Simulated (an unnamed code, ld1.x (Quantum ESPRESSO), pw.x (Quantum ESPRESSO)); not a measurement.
## Zn (Z = 30): does the PAW potential hold in the solid?

zinc (Zn), PAW, made with ld1.x (Quantum ESPRESSO) 7.5 (PBE, scalar-relativistic). Core [Ne], reference 3s2 3p6 3d10 4s0 4p0 (charge +2). Waves: 3s (bound): rcut 0.90, rcutus 0.95 bohr; 4s (bound, empty): rcut 0.90, rcutus 0.95 bohr; 3p (bound): rcut 1.40, rcutus 1.55 bohr; 4p (bound, empty): rcut 1.40, rcutus 1.55 bohr; 3d (bound): rcut 1.15, rcutus 1.60 bohr; 3d channel at -1.85 Ry: rcut 1.15, rcutus 1.60 bohr. Local part: all-electron potential smoothed inside 1.60 bohr (lloc = -1). Core correction: Bessel-smoothed model core inside 0.95 bohr. Augmentation charge: BESSEL, radius 1.05 bohr.

Atomic tests: cutoffs needed: 60 Ry and 110 Ry (the cutoffs (Ry, on a coarse ladder) from which the occupation-weighted sum of valence levels, in a spherical-Bessel basis at the reference potential, stays within 10 and 1 mRy of its value at 400 Ry); ghost test: no extra level below or beside the all-electron valence levels (s, p, d, f tested) (spherical-Bessel basis up to 400 Ry, 20 bohr box); largest excitation error: -37 meV (all-electron minus pseudo) for 3s2 3p6 3d9 4s2 4p0, out of 7 test configurations.

Crystal test: sc Zn in pw.x 7.5, no spin, 12³ k-points, Fermi–Dirac smearing 0.01 Ry, cutoffs 135/900 Ry. The reference is all-electron LAPW (unnamed code) with the same functional, mesh and smearing; V0 and B0 come from Birch–Murnaghan fits to the pressures at five volumes. Errors are pseudo minus all-electron; Δ is the rms difference of the E(V) curves that follow from these fits, minima aligned, over ±6 % about the mean V0. Mesh and smearing are coarse, so the numbers serve the comparison and aren't converged zero-temperature values; the lattice is a test structure that the element need not adopt.

| V (Å³/atom) | P all-electron (GPa) | P pseudo (GPa) |
| --- | --- | --- |
| 17.368 | 2.47 | -1.04 |
| 17.825 | 1.00 | -2.36 |
| 18.282 | -0.26 | -3.62 |
| 18.739 | -1.33 | -4.36 |
| 19.196 | -2.24 | -5.24 |

All-electron: a0 = 2.629 Å (V0 = 18.18 Å³/atom), B0 = 47.8 GPa.

Pseudopotential: mean pressure error (GPa): -3.25. The pressure does not cross zero within the volumes sampled, so no fit is given. This is a poor potential for the solid.

Task: At the middle volume, how do free energy and pressure move when the wave cutoff is lowered (ecutrho held at 900 Ry)?

Result:

| cutoff (Ry) | shift of F (meV/atom) | shift of P (GPa) |
| --- | --- | --- |
| 61 | +113.8 | -5.09 |
| 81 | +28.7 | -0.24 |
| 108 | +7.3 | -0.17 |

Input at the middle volume:

```
&control
  calculation='scf', prefix='x', pseudo_dir='./', outdir='./tmp', tstress=.true., disk_io='none'
/
&system
  ibrav=0, nat=1, ntyp=1, ecutwfc=135, ecutrho=900, nbnd=18,
  occupations='smearing', smearing='fd', degauss=0.01
/
&electrons
  conv_thr=1e-09, mixing_beta=0.4, electron_maxstep=70
/
ATOMIC_SPECIES
Zn 1.0 Zn.UPF
CELL_PARAMETERS angstrom
  2.63435663 0.00000000 0.00000000
  0.00000000 2.63435663 0.00000000
  0.00000000 0.00000000 2.63435663
ATOMIC_POSITIONS crystal
Zn 0.0000 0.0000 0.0000
K_POINTS automatic
12 12 12 0 0 0
```

```bash
pw.x < Zn.scf.in > Zn.scf.out
```

Lines of the output:

```
Message from routine setup:
     using ibrav=0 with symmetry is DISCOURAGED, use correct ibrav instead
     lattice parameter (alat)  =       4.9782  a.u.
     unit-cell volume          =     123.3731 (a.u.)^3
     number of electrons       =        20.00
     number of Kohn-Sham states=           18
     kinetic-energy cutoff     =     135.0000  Ry
     charge density cutoff     =     900.0000  Ry
     scf convergence threshold =      1.0E-09
     Exchange-correlation= SLA  PW   PBX  PBC
     number of k points=    84  Fermi-Dirac smearing, width (Ry)=  0.0100
     negative rho (up, down):  2.416E-05 0.000E+00
     iteration #  1     ecut=   135.00 Ry     beta= 0.40
     total energy              =    -516.36341775 Ry
     estimated scf accuracy    <      93.88446780 Ry
     iteration #  2     ecut=   135.00 Ry     beta= 0.40
     total energy              =    -550.20016194 Ry
     estimated scf accuracy    <      17.59912768 Ry
     iteration #  3     ecut=   135.00 Ry     beta= 0.40
     total energy              =    -549.67639383 Ry
     estimated scf accuracy    <       4.15918761 Ry
     iteration #  4     ecut=   135.00 Ry     beta= 0.40
     total energy              =    -550.01574277 Ry
     estimated scf accuracy    <       0.53681159 Ry
     iteration #  5     ecut=   135.00 Ry     beta= 0.40
     total energy              =    -549.90802847 Ry
     estimated scf accuracy    <       0.52452041 Ry
     iteration #  6     ecut=   135.00 Ry     beta= 0.40
     total energy              =    -549.93794310 Ry
     estimated scf accuracy    <       0.08823176 Ry
     iteration #  7     ecut=   135.00 Ry     beta= 0.40
     total energy              =    -549.94889329 Ry
     estimated scf accuracy    <       0.07397866 Ry
     iteration #  8     ecut=   135.00 Ry     beta= 0.40
     total energy              =    -549.95748234 Ry
     estimated scf accuracy    <       0.00205134 Ry
     [... 3 iterations left out ...]
     iteration # 12     ecut=   135.00 Ry     beta= 0.40
     total energy              =    -549.95612377 Ry
     estimated scf accuracy    <       0.00010730 Ry
     iteration # 13     ecut=   135.00 Ry     beta= 0.40
     total energy              =    -549.95612809 Ry
     estimated scf accuracy    <       0.00001293 Ry
     iteration # 14     ecut=   135.00 Ry     beta= 0.40
     total energy              =    -549.95613017 Ry
     estimated scf accuracy    <       0.00000020 Ry
     iteration # 15     ecut=   135.00 Ry     beta= 0.40
     total energy              =    -549.95613024 Ry
     estimated scf accuracy    <       0.00000003 Ry
     iteration # 16     ecut=   135.00 Ry     beta= 0.40
     total energy              =    -549.95613021 Ry
     estimated scf accuracy    <       0.00000005 Ry
     iteration # 17     ecut=   135.00 Ry     beta= 0.40
     total energy              =    -549.95613023 Ry
     estimated scf accuracy    <       0.00000001 Ry
     iteration # 18     ecut=   135.00 Ry     beta= 0.40
     total energy              =    -549.95613023 Ry
     estimated scf accuracy    <          2.5E-09 Ry
     iteration # 19     ecut=   135.00 Ry     beta= 0.40
     the Fermi energy is    10.0192 ev
!    total energy              =    -549.95613023 Ry
     estimated scf accuracy    <          2.2E-10 Ry
     smearing contrib. (-TS)   =      -0.00173304 Ry
     convergence has been achieved in  19 iterations
          total   stress  (Ry/bohr**3)                   (kbar)     P=      -36.17
     Message from routine punch:
     Nothing written, as per user request (disk_io='none')
```

The run at the middle volume (84 k-points, 19 iterations) took about 1.8 min on one core of a shared host (Intel(R) Xeon(R) Platinum 8488C, 192 threads, 744 GiB, load 85).
